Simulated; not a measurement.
Computed with an electronic-structure code, DFT PBE, scalar-relativistic, plane waves, PAW. All cells share a 420 eV cutoff and Γ-centred k meshes spaced at most about 0.3 Å⁻¹ (2π included). No spin polarisation.

These are static total energies at zero pressure.

Two forms of BeZn₃Se₄ were relaxed alike.

A.

Space group Pmm2 (No. 25). a = 3.945 Å, b = 7.905 Å, c = 5.609 Å, α = 90.00°, β = 90.00°, γ = 90.00°
```json
{"atom": "Be", "site": "1c", "symmetry": "mm2", "x": "0.5000", "y": "0.0000", "z": "0.5048"}
{"atom": "Zn", "site": "2g", "symmetry": "m..", "x": "0.0000", "y": "0.7624", "z": "0.0004"}
{"atom": "Zn", "site": "1d", "symmetry": "mm2", "x": "0.5000", "y": "0.5000", "z": "0.4983"}
{"atom": "Se", "site": "2h", "symmetry": "m..", "x": "0.5000", "y": "0.7667", "z": "0.7358"}
{"atom": "Se", "site": "1a", "symmetry": "mm2", "x": "0.0000", "y": "0.0000", "z": "0.2872"}
{"atom": "Se", "site": "1b", "symmetry": "mm2", "x": "0.0000", "y": "0.5000", "z": "0.2373"}
```

B.

Space group P-4m2 (No. 115). a = 3.941 Å, b = 3.941 Å, c = 11.283 Å, α = 90.00°, β = 90.00°, γ = 90.00°
```
atom  site  symmetry       x       y       z
  Be    1d      -4m2  0.0000  0.0000  0.5000
  Zn    1a      -4m2  0.0000  0.0000  0.0000
  Zn    2f      2mm.  0.5000  0.5000  0.2619
  Se    2g      2mm.  0.5000  0.0000  0.1310
  Se    2g      2mm.  0.0000  0.5000  0.3939
```

Question: Which is lower in energy, and by how much?

Answer: A is lower, by 6 meV/atom. A has Be and Zn ordered on zinc blende sites, space group Pmm2 (No. 25), 21.9 Å³/atom and a gap of 1.65 eV on its mesh; B has Be and Zn ordered on zinc blende sites, space group P-4m2 (No. 115), 21.9 Å³/atom and a gap of 1.63 eV. Counting Se atoms around Be and Zn (those within 1.25 times the shortest such distance or 1.15 times the sum of covalent radii), A and B both have Be 4, Zn 4. Both come from invented guesses. The lowest form computed isn't among them: it has Be and Zn ordered on zinc blende sites, space group I-42m (No. 121), 21.8 Å³/atom and lies 7 meV/atom below the best shown.

Kohn–Sham gaps at this level usually fall short of measured ones. Cells relaxed within their symmetry can be saddle points. Some candidate types were left out of the draw beforehand, so a known form may be missing.
